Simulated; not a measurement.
Wurtzite CdTe, relaxed with r2SCAN. It is hexagonal, P6_3mc (No. 186); conventional cell a = 4.634 Å, c = 7.596 Å, 35.32 Å³ an atom. Around Cd lie 4 Te at 2.84 Å; around Te lie 4 Cd at 2.84 Å.

The axes x, y and z are those of this cell:
```
CELL_PARAMETERS angstrom
4.63411 0.00000 0.00000
-2.31705 4.01326 0.00000
0.00000 0.00000 7.59631
ATOMIC_POSITIONS crystal
Cd 0.33333 0.66667 0.00027
Cd 0.66667 0.33333 0.50027
Te 0.33333 0.66667 0.37473
Te 0.66667 0.33333 0.87473
```

Unstrained: With PBE the gap is 0.696 eV and direct, at Γ. r2SCAN gives a direct gap of 1.208 eV at Γ. The HSE06 gap is direct at Γ: 1.548 eV. Meshes: PBE 6×6×4, r2SCAN 6×6×4, HSE06 6×6×2. Strains are changes of length per length. After each strain the atoms were relaxed again with r2SCAN within the symmetry that the strain leaves, so tilts or polar shifts that break it weren't tested; points keep the names that they have in the unstrained zone. No spin polarisation and no zero-point or thermal motion; the cell was built from a prototype and may be hypothetical.

Question: Apply uniaxial -1.76 % along x, other directions held. How far does the gap move, against the unstrained cell?

Answer: PBE: the gap goes from 0.696 to 0.695 eV (-0.001 eV); with r2SCAN the top three valence levels at Γ, grouped 2+1 from the top over 65 meV, become 1+1+1 over 150 meV. r2SCAN: the gap goes from 1.208 to 1.207 eV (-0.001 eV). HSE06: the gap goes from 1.548 to 1.549 eV (+0.001 eV). The r2SCAN energy rises by 1.9 meV an atom.

Question: Estimate what uniaxial -5.59 % along z, other directions held does to the gap.

Answer: PBE: the gap goes from 0.696 to 0.800 eV (+0.104 eV); with r2SCAN the top three valence levels at Γ, grouped 2+1 from the top over 65 meV, become 1+2 over 180 meV. r2SCAN: the gap goes from 1.208 to 1.327 eV (+0.119 eV). The r2SCAN energy rises by 24.5 meV an atom.

No spin-orbit coupling is included; it can move band edges with weight on the heavy atoms by tenths of an eV.

The meshes of the hybrids are coarse, so their gaps aren't converged to the digits shown.

The splittings at Γ are without spin-orbit coupling, which regroups them where it is of like size or larger.

Wall-clock times with 4 atoms in the input: PBE single point (3 runs), 2.9 to 15 s each; r2SCAN single point (3 runs), 4.3 to 24 s each; HSE06 single point (2 runs), 1.7 to 5.3 min each. They ran on 2 to 4 threads of Arm Neoverse N1 (where recorded). Launch command of the longest: `dft run input.yaml --threads 2 --pin off --max-ram 2211MiB --backend cpu --events-out ev --progress --plain --runs-dir out`. Each time covers all that its run computed. Some hosts were shared with other jobs. The program was a development build.
